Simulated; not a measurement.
**Ta4In: competing structures**

Computed with DFT PBE, scalar-relativistic, plane waves, PAW. All cells share a 420 eV cutoff and Γ-centred k meshes spaced at most about 0.3 Å⁻¹ (about 0.25 or finer for metals, 2π included). No spin polarisation.

Energies over the elements count from the elements' standard structures at the same level, with no fitted energy shifts.

Temperature and zero-point effects are left out. Only the structures computed here compete, so a lower one can exist. For metals, differences of a few meV/atom aren't resolved. These runs have no spin–orbit coupling, which can matter for Ta.

Invented guesses were relaxed alike, and ends that match in structure were merged. ΔE counts from the first row. Coordination counts all near atoms (those within 1.25 times the shortest distance at each site; a plus sign parts nearer from farther groups; a slash parts the counts of unlike sites). The ends were matched against large subsets of the Crystallography Open Database and the Materials Project, so a missing match doesn't prove that a structure is unreported.

```
#                         reached from  type and space group  atoms  Å³/atom        coordination  ΔE (meV/atom)  gap on mesh (eV)  in databases
1  a cell proposed by chemical analogy      I4/mmm (No. 139)      5     18.9        Ta 14, In 14              0              0.00      no match
2  a cell proposed by chemical analogy         Fmmm (No. 69)      5     18.9   Ta 14/8+6, In 8+6             16              0.00      no match
3  a cell proposed by chemical analogy         I4/m (No. 87)      5     19.1       Ta 14, In 8+6             28              0.00      no match
4  a cell proposed by chemical analogy         Cmme (No. 67)     10     19.3   Ta 14/8+6, In 6+6             38              0.00      no match
5  a cell proposed by chemical analogy        R-3m (No. 166)      5     18.9  Ta 8+3/8+6, In 8+6             93              0.00      no match
```

The lowest: Space group I4/mmm (No. 139), tetragonal, a = 3.450 Å, c = 15.869 Å. Ta on its first site has 8 Ta at 2.86–2.92 Å, 1 Ta at 3.10 Å, 1 In at 3.17 Å and 4 Ta at 3.45 Å; around Ta on its second site lie 4 Ta at 2.86 Å, 4 In at 2.96 Å, 1 Ta at 3.10 Å and 5 Ta at 3.35–3.45 Å; In has 8 Ta at 2.96 Å, 2 Ta at 3.17 Å and 4 In at 3.45 Å. Its energy over the elements is +0.06 eV/atom. A positive value: parting into the elements would lower its energy. An observed structure of this formula, if there is one, may be missing.

```
Ta In
1.0
    -1.72511    1.72511    7.93474
     1.72511   -1.72511    7.93474
     1.72511    1.72511   -7.93474
Ta In
4 1
Direct
  0.19945 0.19945 0.00000
  0.60545 0.60545 0.00000
  0.39454 0.39454 0.00000
  0.80054 0.80054 0.00000
  0.00000 0.00000 0.00000
```

The second: Space group Fmmm (No. 69), orthorhombic, a = 3.434 Å, b = 4.711 Å, c = 23.428 Å. Ta on its first site is surrounded by 6 Ta at 2.84–2.91 Å, 2 In at 2.99 Å, 2 Ta at 3.26 Å, 2 In at 3.40 Å and 2 Ta at 3.43 Å; Ta on its second site has 8 Ta at 2.84–2.91 Å and 6 Ta at 3.26–3.43 Å; around In lie 4 In at 2.91 Å, 4 Ta at 2.99 Å, 4 Ta at 3.40 Å and 2 In at 3.43 Å. Counting all near atoms, the first has Ta 14, In 14 and the second has Ta 14/8+6, In 8+6. Cells relaxed within their symmetry can be saddle points. Some structure types and database cells were kept out of the candidates from the start, so a known form may be missing.
